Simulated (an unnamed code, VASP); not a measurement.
# Si27C26F (F_C): VASP beside the unnamed code, part 2 of 2

Aim: how closely do two programs agree when they are given the same cell, functional and k mesh? The structure shown is the start of the unnamed-code relaxation below; VASP solves that cell, so the two are compared at the walk's first step.

VASP 6.6.1 and the unnamed code.

So far: The starting structure; the unnamed code: relaxation, r2SCAN.

## (3) VASP: single point, r2SCAN, start cell

Level of this step: r2SCAN; plane waves and PAW (Si, C, F) (VASP).

The same cell, functional and mesh now go to VASP, with its own data sets.

Lines of VASP's logs that name or quote its potential files are left out.

File INCAR:

```
SYSTEM = Si27C26F
PREC = Accurate
ENCUT = 580
EDIFF = 1E-06
NELM = 120
ISMEAR = 0
SIGMA = 0.01
LREAL = Auto
ALGO = Normal
METAGGA = R2SCAN
LASPH = .TRUE.
NELECT = 220
NBANDS = 152
LORBIT = 11
LWAVE = .FALSE.
LCHARG = .FALSE.
ISIF = 2
ISYM = 0
GGA_COMPAT = .FALSE.
EFERMI = MIDGAP
LMIXTAU = .TRUE.
KPAR = 4
```

File POSCAR:

```
Si27C26F
1.0
    0.0000000000      6.5348887282      6.5348887282
    6.5348887282      0.0000000000      6.5348887282
    6.5348887282      6.5348887282      0.0000000000
Si C F
27 26 1
Direct
    0.9984397592      0.9944571359      0.0032715171
    0.0058137180      0.9994364097      0.3284014601
    0.0028838288      0.9934267435      0.6688365605
    0.0016864097      0.3282584584      0.0051729266
    0.0065692014      0.3317696888      0.3312855184
    0.9938884193      0.3331052127      0.6705582424
    0.0009409495      0.6606955649      0.0003527221
    0.0024867294      0.6655416306      0.3376607608
    0.9993543884      0.6725863565      0.6661714041
    0.3279791117      0.0023215391      0.0046695516
    0.3323815585      0.9997846176      0.3392511475
    0.3377145491      0.9976706566      0.6696291524
    0.3282563926      0.3312480273      0.0047575408
    0.3378124084      0.3272439041      0.3343638417
    0.3327710066      0.3309605702      0.6632205505
    0.3332296984      0.6689869073      0.9938572787
    0.3390813665      0.6644385514      0.3288954241
    0.3289666572      0.6726219348      0.6670441811
    0.6718389069      0.9952581442      0.9976387509
    0.6694928838      0.9995942548      0.3369944909
    0.6714003379      0.0027704374      0.6625261240
    0.6694430742      0.3285157696      0.9974469343
    0.6644645656      0.3345085266      0.3389352278
    0.6608352766      0.3326892148      0.6711603185
    0.6636889594      0.6702474491      0.0039804044
    0.6602097877      0.6697620544      0.3359136768
    0.6700558620      0.6603944886      0.6694419265
    0.0860295444      0.0835266709      0.0770378075
    0.0779403478      0.0852734489      0.4152519825
    0.0868492982      0.0808707726      0.7450257690
    0.0808895946      0.4131439130      0.0829728741
    0.0823686557      0.4226619786      0.4162742647
    0.0864630636      0.4101173886      0.7517662051
    0.0773907592      0.7543897387      0.0852827069
    0.0881266727      0.7527092204      0.4127133777
    0.0839968396      0.7547695462      0.7504923502
    0.4201650731      0.0791292739      0.0799191879
    0.4189938213      0.0883667686      0.4135785799
    0.4123040364      0.0801718318      0.7529846650
    0.4108268115      0.4171533156      0.0837881902
    0.4161148128      0.4125237800      0.7484710457
    0.4145861716      0.7486581185      0.0898692425
    0.4191873977      0.7497679308      0.4204980550
    0.4157790764      0.7551839374      0.7511419405
    0.7441227697      0.0844873605      0.0880943079
    0.7462755990      0.0855264754      0.4130341177
    0.7522883257      0.0774191453      0.7493886589
    0.7457800282      0.4222155288      0.0847972357
    0.7447814649      0.4221332780      0.4173772674
    0.7500566886      0.4184954195      0.7542252370
    0.7514232765      0.7504893662      0.0875946820
    0.7559221290      0.7453346495      0.4167148230
    0.7506006918      0.7522888613      0.7436172523
    0.4216740506      0.4189271025      0.4140195974
```

File KPOINTS:

```
Points of the shifted mesh
8
Reciprocal
 0.2500000000  0.2500000000  0.2500000000 1
 0.2500000000  0.2500000000  0.7500000000 1
 0.2500000000  0.7500000000  0.2500000000 1
 0.2500000000  0.7500000000  0.7500000000 1
 0.7500000000  0.2500000000  0.2500000000 1
 0.7500000000  0.2500000000  0.7500000000 1
 0.7500000000  0.7500000000  0.2500000000 1
 0.7500000000  0.7500000000  0.7500000000 1
```

The projector-augmented-wave data sets are Si, C and F (PBE family, release 64).

The run is started by

```sh
mpirun -np 8 vasp_std
```

Numbers of over 12 decimals in the logs are rounded to 6 here.

Log:

```text
[banner, memory and clock lines left out]
running    8 mpi-ranks, on    1 nodes
[...]
|                                                                             |
|           W    W    AA    RRRRR   N    N  II  N    N   GGGG   !!!           |
|           W    W   A  A   R    R  NN   N  II  NN   N  G    G  !!!           |
|           W    W  A    A  R    R  N N  N  II  N N  N  G       !!!           |
|           W WW W  AAAAAA  RRRRR   N  N N  II  N  N N  G  GGG   !            |
|           WW  WW  A    A  R   R   N   NN  II  N   NN  G    G                |
|           W    W  A    A  R    R  N    N  II  N    N   GGGG   !!!           |
|                                                                             |
|     For optimal performance we recommend to set                             |
|       NCORE = 2 up to number-of-cores-per-socket                            |
|     NCORE specifies how many cores store one orbital (NPAR=cpu/NCORE).      |
|     This setting can greatly improve the performance of VASP for DFT.       |
[...]
DAV:   5    -0.582894278977E+03   -0.37470E-01   -0.37418E-01  2992   0.141E+00BRMIX: very serious problems
 the old and the new charge density differ
 old charge density:   219.00000 new  220.00000
BRMIX: very serious problems
 the old and the new charge density differ
 old charge density:   219.00000 new  220.00000
BRMIX: very serious problems
 the old and the new charge density differ
 old charge density:   219.00000 new  220.00000
BRMIX: very serious problems
 the old and the new charge density differ
 old charge density:   219.00000 new  220.00000
    0.473E+01
DAV:   6    -0.518294700146E+03    0.64600E+02   -0.14649E+02  2848   0.245E+01    0.265E+01
DAV:   7    -0.490458241506E+03    0.27836E+02   -0.13160E+01  2856   0.891E+00    0.109E+01
DAV:   8    -0.495637343154E+03   -0.51791E+01   -0.13273E+01  2800   0.896E+00    0.621E+00
DAV:   9    -0.495750114709E+03   -0.11277E+00   -0.28875E+00  2728   0.516E+00    0.262E+00
[...]
DAV:  19    -0.497648351001E+03   -0.15031E-04   -0.96843E-06  2696   0.155E-02    0.379E-03
DAV:  20    -0.497648355421E+03   -0.44202E-05   -0.47039E-06  2696   0.731E-03    0.403E-03
DAV:  21    -0.497648355888E+03   -0.46733E-06   -0.78849E-07  1424   0.362E-03
   1 F= -.49764836E+03 E0= -.49764836E+03  d E =-.234931E-14
```

OUTCAR, selected parts (step 3):

```text
  Total       19.7534009     20.3359844     20.3945829     -3.4622969     -2.2427403      3.4848891
  in kB       56.7032399     58.3755783     58.5437885     -9.9387165     -6.4379112     10.0035687
  external PRESSURE =      57.8742022 kB  Pullay stress =       0.0000000 kB

 POSITION                                       TOTAL-FORCE (eV/Angst)
 -----------------------------------------------------------------------------------
      6.52005      6.54607     13.02336         0.375556     -1.099414      0.892417
      8.67727      2.18406      6.56920         0.336981     -0.883793     -0.260966
     10.86271      4.38962      6.51078         0.843399     -1.243912      1.067788
      2.17894      0.04482      2.15615        -0.245894     -1.333359     -0.140670
      4.33299      2.20784      2.21101         1.008056     -0.736753     -0.613967
      6.55883     10.87697      8.67176        -0.999279      0.680067      0.759892
      4.31988      0.00845      4.32372         1.113882      0.175093      0.528599
      6.55582      2.22283      4.36549        -0.341777     -1.188517      0.361621
      8.74863     10.88403     10.92595        -0.785236      0.374151     -0.592157
      0.04569      2.17382      2.15848        -1.003666      0.236149      0.381886
      8.75045      4.38904      8.70556        -0.692120     -0.971193      0.359796
     10.89562      6.58288      8.72659        -0.085756     -1.627343     -0.119166
      2.19576      2.17621      4.30979        -1.079960     -0.025459      0.217977
      4.32353      4.39260      4.34607        -1.773633     -3.974397     -2.702927
[...]
-----------------------------------------------------------------------------------
    total drift:                                0.004619      0.002677     -0.010049

  FREE ENERGIE OF THE ION-ELECTRON SYSTEM (eV)
  ---------------------------------------------------
  free  energy   TOTEN  =      -497.6483558881 eV

  energy  without entropy=     -497.6483558881  energy(sigma->0) =     -497.64835589

[... 1 further part left out ...]
```

The run ends at a pressure of 5.79 GPa, with forces up to 5.5 eV/Å.

## (4) Comparison

Known differences besides the potentials themselves: VASP keeps PBE cores, the unnamed code makes them for the functional; fixed occupations in the unnamed code, narrow Gaussian smearing in VASP; the cutoff is 500 eV in the unnamed code and 580 eV in VASP (PREC = Accurate, projectors in real space). Total energies have different zeros and are not compared.

Forces on 7 of the 54 atoms, those with the largest forces and the largest differences (eV/Å; atoms numbered as in POSCAR):

| atom | unnamed code x, y, z | VASP x, y, z |
| --- | --- | --- |
| Si3 | 0.849, -1.247, 1.078 | 0.843, -1.244, 1.068 |
| Si14 | -1.750, -3.959, -2.678 | -1.774, -3.974, -2.703 |
| Si15 | 2.956, 3.299, -3.260 | 2.982, 3.320, -3.286 |
| Si17 | 4.176, -2.146, 2.680 | 4.203, -2.176, 2.708 |
| Si20 | -1.235, -0.921, -0.986 | -1.225, -0.921, -0.980 |
| Si23 | -3.435, 2.509, 3.430 | -3.466, 2.542, 3.457 |
| C34 | -1.416, 1.108, -0.467 | -1.411, 1.106, -0.463 |

The forces differ by 9.2 meV/Å r.m.s., which is 0.8 % of the r.m.s. force of 1.144 eV/Å (both taken over all components). The cell carries a charge of -1 e against a uniform background, so its pressure also hangs on how the neutralising background is counted, and in a defect's cell a gap may be the spacing between its levels.

## (5) Summary of results

```json
{"r.m.s. force difference (single point, r2SCAN, start cell)": "0.80 % of the r.m.s. force"}
```

What this shows: The r.m.s. force difference is 0.80 % of the r.m.s. force (single point, r2SCAN, start cell), within the 3 % picked in this series as the mark of a large difference. VASP runs on this material, other cells and data sets included, that failed, so that no pair exists: single point, r2SCAN (timeout). Such differences can come from data sets, numerical settings and the points named under the comparisons, not from the functional's error against experiment.

[Lines on the potential files, build, host, timing and source positions are cut from VASP's logs without a mark.]

[Logs are printed without paths, hosts, clocks, repeated set-up lines and the standing remarks that a program may print on its own settings, such as how far it seeks lower states.]

[Hosts, paths, dates, database ids (printed as entryN), source tags and the programs' standing remarks are cut or masked in the printed files.]

[VASP runs that did not converge can be left out without a line of their own.]
